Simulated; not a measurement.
Lattice vibrations of CdHg at Γ

Method: DFT LDA, scalar-relativistic, plane waves, PAW. Plane waves to 420 eV; Γ-centred k mesh 14×14×10; Fermi-Dirac smearing of 0.15 eV. No spin polarisation. Phonons by linear response, acoustic sum rule imposed.

Equilibrium structure at this level:
```
CELL_PARAMETERS angstrom
3.05150 0.00000 0.13477
0.00000 3.20786 0.00000
-0.81276 0.00000 4.23189
ATOMIC_POSITIONS crystal
Cd 0.50000 0.50000 0.50000
Hg 0.00000 0.00000 0.00000
```

The cell was built by swapping an element in a database structure (itself possibly hypothetical) and relaxing; it need not be the stable form of this composition. In a metal, frequencies and elastic constants depend on the k mesh and the smearing, soft modes and shear constants most. Spin–orbit coupling is left out, which can shift energies with elements as heavy as these.

Optical modes at Γ; i marks an imaginary frequency:
```tsv
frequency (THz)	degeneracy
0.91	1
2.13	1
3.92	1
```

All 3 optical modes at Γ are real: no displacement of atoms at fixed cell lowers the energy to second order. Strains and modes at other wave vectors aren't tested by this run.

The LDA phonon run behind this took 5.8 min of wall time on one thread (processor not recorded). The program was a development build.
